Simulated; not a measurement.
# ZnCd5Se6 and its competing phases

Theory: DFT PBE, scalar-relativistic, plane waves, PAW. Settings: cutoff 420 eV, Γ-centred meshes spaced at most about 0.3 Å⁻¹ (2π included), Gaussian smearing. No spin polarisation.

Formation energies are uncorrected and refer to the elements' standard structures at the same level.

These are static total energies at zero pressure. The reference form of Se is held partly by dispersion forces, which this level lacks.

The competitors are the elements and 9 reference phases of this chemical system (from databases or known types, among them CdSe, CdSe2, Zn3Cd, Zn3CdSe4, Zn4CdSe5, ZnCd3Se4, ZnCdSe2, ZnSe), relaxed at the same level; other known phases may be missing.

The candidate was reached from: Zn and Cd ordered on zinc blende sites.

```cif
data_structure
_symmetry_space_group_name_H-M 'P 1'
_symmetry_Int_Tables_number 1
_cell_length_a 4.3154
_cell_length_b 4.3154
_cell_length_c 18.4443
_cell_angle_alpha 90.000
_cell_angle_beta 90.000
_cell_angle_gamma 90.000
_cell_volume 343.49
loop_
_atom_site_label
_atom_site_type_symbol
_atom_site_fract_x
_atom_site_fract_y
_atom_site_fract_z
_atom_site_occupancy
Zn1 Zn 0.00000 0.00000 0.00000 1
Cd1 Cd 0.00000 0.00000 0.67135 1
Cd2 Cd 0.50000 0.50000 0.84268 1
Cd3 Cd 0.50000 0.50000 0.15732 1
Cd4 Cd 0.00000 0.00000 0.32865 1
Cd5 Cd 0.50000 0.50000 0.50000 1
Se1 Se 0.50000 0.00000 0.75701 1
Se2 Se 0.00000 0.50000 0.92870 1
Se3 Se 0.50000 0.00000 0.07130 1
Se4 Se 0.00000 0.50000 0.24299 1
Se5 Se 0.50000 0.00000 0.41433 1
Se6 Se 0.00000 0.50000 0.58567 1
```

The lowest competing mixture at this composition:

| phase | space group | source | share of atoms | ΔE_f (eV/atom) |
| --- | --- | --- | --- | --- |
| CdSe | F-43m (No. 216) | Materials Project | 0.8333 | -0.633 |
| ZnSe | F-43m (No. 216) | Materials Project | 0.1667 | -0.713 |

Question: What are the hull's energy here, the candidate's formation energy and its margin?

Answer: The hull lies at -0.646 eV/atom, the weighted sum of the last column. The candidate has -0.638 eV/atom, which is 8 meV/atom above it. The candidate matches no cell in the subsets of the Crystallography Open Database and the Materials Project at hand. That margin is within the range where metastable phases are often made. Whether it is a true minimum wasn't tested by phonons.
